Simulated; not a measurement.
Input file of a DFT run on ZrNi with the program:

```yaml
crystal:
  lattice:
    - [1.646566802, -5.0082617189, 0.0]
    - [1.646566802, 5.0082617189, 0.0]
    - [0.0, 0.0, 4.0743364537]
  atoms:
    - { symbol: Zr, position: [0.86127373, 0.13872627, 0.25] }
    - { symbol: Zr, position: [0.13872627, 0.86127373, 0.75] }
    - { symbol: Ni, position: [0.5832782707, 0.4167217293, 0.25], spin: 0.05 }
    - { symbol: Ni, position: [0.4167217293, 0.5832782707, 0.75], spin: 0.05 }
basis:
  ecutwfc: 420
  ecutrho_ratio: 4
kpoints:
  mp_grid: { grid: [10, 10, 10] }
  band_path:
    path:
      - [[0.0, 0.0, 0.0], [-0.5, 0.5, 0.0], [-0.27702245, 0.72297755, 0.0]]
      - [[0.27702245, 0.27702245, 0.0], [0.0, 0.0, 0.0], [0.0, 0.0, 0.5], [0.27702245, 0.27702245, 0.5]]
      - [[-0.27702245, 0.72297755, 0.5], [-0.5, 0.5, 0.5], [-0.5, 0.5, 0.0]]
      - [[0.0, 0.0, 0.0], [0.0, 0.5, 0.0], [0.0, 0.5, 0.5], [0.0, 0.0, 0.5], [-0.5, 0.5, 0.5]]
    npoints: 14
hamiltonian:
  xc: pbe
scf:
  occupations: { method: gaussian, width: 0.05 }
  lower_state_search: "off"
  n_extra_bands: 22
output:
  forces: true
  stress: true
  eigenvalues: true
  populations: true
  dos: { projected: true, de: 0.02, nscf_kmesh: { grid: [15, 15, 15] } }
  bader: true
  write_density: true
  write_potential: true
  elf: true
  volumetric_format: npy
magnetization:
  spin_polarized: true
checkpoint:
  read: start.run
```

Launched as:
```sh
dft run input.yaml --threads 2 --pin off --max-ram 2662MiB --backend cpu --events-out ev --progress --plain --runs-dir out
```

The folder start.run holds the converged state of an earlier run on the same cell; the run starts from that state's density and uses only the symmetry operations that the state has.

The start was a prototype's sites filled with these elements; the Crystallography Open Database holds the compound in this structure.

**Question.** Before reading the output: what should come out?

**Answer.** Pressure 0.0 GPa, gap on the mesh zero (metallic), no spin moment left (PBE, scalar-relativistic).

**Question.** About how long does the run take on 2 threads of Intel(R) Xeon(R) Platinum 8175M CPU @ 2.50GHz (Skylake/Cascade Lake) (shared host), and how much memory does it need?

**Answer.** About 2.1 min, with a peak of 2 GiB.

Output, machine lines left out:

```
scf.n_extra_bands = 22 over 30 filled bands (N_el = 60.0): the run solves 52 bands
Pseudopotentials: kind: paw
Pseudopotential: Zr, paw, valence charge 12, recommended cutoff 420 eV (normal), Zr.paw
Pseudopotential: Ni, paw, valence charge 18, recommended cutoff 420 eV (normal), Ni.paw
Crystal: 4 atoms, lattice volume = 67.198 Å³
Basis set: ecut = 420 eV, 1297 PW (Γ), exchange–correlation on 72×72×60 points (8 copies of the dense FFT grid, shifted against one another)
Bands: 52, of which v1, the nominal top of the filled ones, is band 30 counted from 1 (29 counted from 0)
Symmetry: 8 space group operations
Space group: Cmcm (ITA 63), of the structure as read, at distance tolerance 4.1e-5 Å
Magnetic group: BNS 63.457 (UNI 555), of the structure as read, at distance tolerance 4.1e-5 Å
k-points: 186 of 1000
Initial density: read from a saved state, or passed on in memory by an earlier SCF of this step, an earlier step, the calling program or the single point that the run made first
Starting moments: Σ|m| = 0.1 μB on 2 of 4 sites; this step starts from the density that it was given
Initial wavefunctions: pseudopotential atomic-orbital guess
Functional: x = pbe(κ = 0.804, μ = 0.21951), c = pbe(β = 0.06672)
iter 1 solved again at ethr=2.31e-8 eV; its pass at ethr=3.10e-3 eV (dr2=1.39e-5 eV) is discarded
```

SCF trace (energy estimate counted from the last row):
| iteration | ΔE (eV) | density residual (eV) |
| --- | --- | --- |
| 1 | 0.000 | 5.56e-11 |
| 2 | 0.000 | 1.44e-10 |

```
SCF 1 converged in 2 iterations: F = -20049.022451 eV  dr2 = 1.44e-10
NSCF: frozen V_eff on 158 k-points
NSCF: frozen V_eff on 512 k-points
SCF converged after 2 iterations
Magnetization:  0.0000 μB (30.0000 up, 30.0000 down)
Absolute magnetization: 0.0000 μB (∫|ρ↑−ρ↓|, with the PAW one-centre terms)
Per-site moments (μB) at R_I (Å): [(0.00000, 1.10452), (0.00000, 1.10452), (0.00000, 1.08616), (0.00000, 1.08616)]
Free energy (F): -20049.022451 eV
E sigma→0 (E₀):  -20049.021301 eV
Entropy (-TS):   -0.002300 eV (-0.575 meV/atom)
Fermi energy:    15.640722 eV
--- Per-component energies (eV) ---
  E_band       = -826.245661
  E_kinetic    = 1233.161036
  E_local      = -9864.123594  (includes V_loc(G=0)·N_el)
  E_nonlocal   = 1424.641922
  E_hartree    = 4094.915929
  E_xc         = -494.537974
  E_vxc        = -602.624830  (∫ρ·V_xc dr)
  E_paw        = -9164.678742  (= ΣΔE_a)
  E_vpaw       = -1207.134612  (= ΣTr[D̂ρ^β])
  E_aug_tail   = 0.001121  (compensation charges beyond the density's cutoff)
  E_ewald      = -7278.399848
  E_smearing   = -0.002300  (= −TS)
--- Forces (eV/Å), atoms counted from 1 ---
  atom   1  Zr     0.00000000    -0.00159913     0.00000000
  atom   2  Zr     0.00000000     0.00159913     0.00000000
  atom   3  Ni     0.00000000    -0.00185609     0.00000000
  atom   4  Ni     0.00000000     0.00185609     0.00000000
--- Stress (GPa, compression-positive) ---
       -0.014340       0.000000       0.000000
        0.000000      -0.023573       0.000000
        0.000000       0.000000      -0.009986
  P = ⅓ Tr σ = -0.0160 GPa (-0.160 kbar)
--- Band table (eV; the first three rows and the last of 372) ---
  k-point 0 ↑: bands = ["-87.8085", "-87.8034", "-48.2570", "-48.2222", "-48.1799", "-48.1780", "-48.1743", "-48.1564", "-33.2104", "-33.1508", "-11.3875", "-11.3431", "-11.1169", "-11.0719", "-11.0257", "-11.0139", "8.6139", "11.5415", "11.9716", "12.2610", "12.2785", "12.8830", "13.4405", "13.4940", "13.6993", "13.8226", "13.9626", "14.1389", "15.5704", "16.0725", "16.2029", "16.7287", "17.8206", "17.9748", "18.2552", "18.9228", "19.1864", "19.6202", "19.7992", "22.6256", "24.5300", "25.0827", "26.4535", "26.6902", "27.4612", "28.5233", "29.3258", "30.5869", "30.5950", "32.7936", "32.9738", "33.0293"]
  k-point 1 ↑: bands = ["-87.8084", "-87.8035", "-48.2564", "-48.2237", "-48.1798", "-48.1769", "-48.1744", "-48.1567", "-33.2086", "-33.1519", "-11.3788", "-11.3441", "-11.1283", "-11.0706", "-11.0337", "-11.0155", "8.7334", "11.5690", "11.9286", "12.3122", "12.4468", "12.9210", "13.3524", "13.6358", "13.6521", "13.8246", "13.9464", "14.0048", "15.6756", "15.8967", "16.1845", "16.6496", "17.6499", "17.8019", "18.1266", "19.1435", "19.1840", "19.6829", "19.7626", "22.7137", "24.5450", "24.7737", "26.5485", "26.9931", "27.6852", "28.6002", "28.7278", "30.6608", "31.0956", "32.1849", "32.3364", "32.8820"]
  k-point 2 ↑: bands = ["-87.8080", "-87.8039", "-48.2548", "-48.2275", "-48.1794", "-48.1748", "-48.1741", "-48.1575", "-33.2036", "-33.1553", "-11.3539", "-11.3451", "-11.1591", "-11.0670", "-11.0572", "-11.0201", "9.0814", "11.6188", "11.9318", "12.4503", "12.7920", "13.0304", "13.3017", "13.4264", "13.8280", "13.8322", "13.8543", "13.9024", "15.4003", "15.8641", "16.1144", "16.4294", "17.1202", "17.6986", "17.9312", "19.0177", "19.4618", "19.5345", "20.1255", "22.7542", "24.1753", "24.5602", "26.8316", "27.8055", "27.9179", "28.2343", "28.3932", "31.0325", "31.2080", "31.2400", "32.2605", "32.7323"]
  k-point 185 ↓: bands = ["-87.8060", "-87.8060", "-48.2437", "-48.2437", "-48.1771", "-48.1771", "-48.1636", "-48.1636", "-33.1768", "-33.1768", "-11.4447", "-11.4447", "-11.0552", "-11.0552", "-11.0443", "-11.0443", "11.6202", "11.6202", "12.4034", "12.4034", "12.9921", "12.9921", "13.2319", "13.2319", "13.3044", "13.3044", "13.8789", "13.8789", "14.5841", "14.5841", "16.4857", "16.4857", "17.5353", "17.5353", "17.9258", "17.9258", "18.8779", "18.8779", "20.2987", "20.2987", "26.2717", "26.2717", "27.7125", "27.7125", "28.2041", "28.2041", "30.2497", "30.2497", "31.4610", "31.4610", "32.8919", "32.8919"]
--- Löwdin populations: 4 sites ---
  site symbol       q [e]    m [muB]
     0     Zr     11.9946     0.0000
     1     Zr     11.9946     0.0000
     2     Ni     17.7303     0.0000
     3     Ni     17.7303     0.0000
--- Bader charges: 4 sites ---
  site symbol  charge [e]  shift [e]    m [muB]
     0     Zr      1.3205     0.0001     0.0000
     1     Zr      1.3205     0.0001     0.0000
     2     Ni     -1.3205     0.0001     0.0000
     3     Ni     -1.3205     0.0001     0.0000
  estimated error of the sums over rays = 6.9e-4 e
```

Total energies depend on the potentials used, so only differences within one code and one set of settings carry meaning.
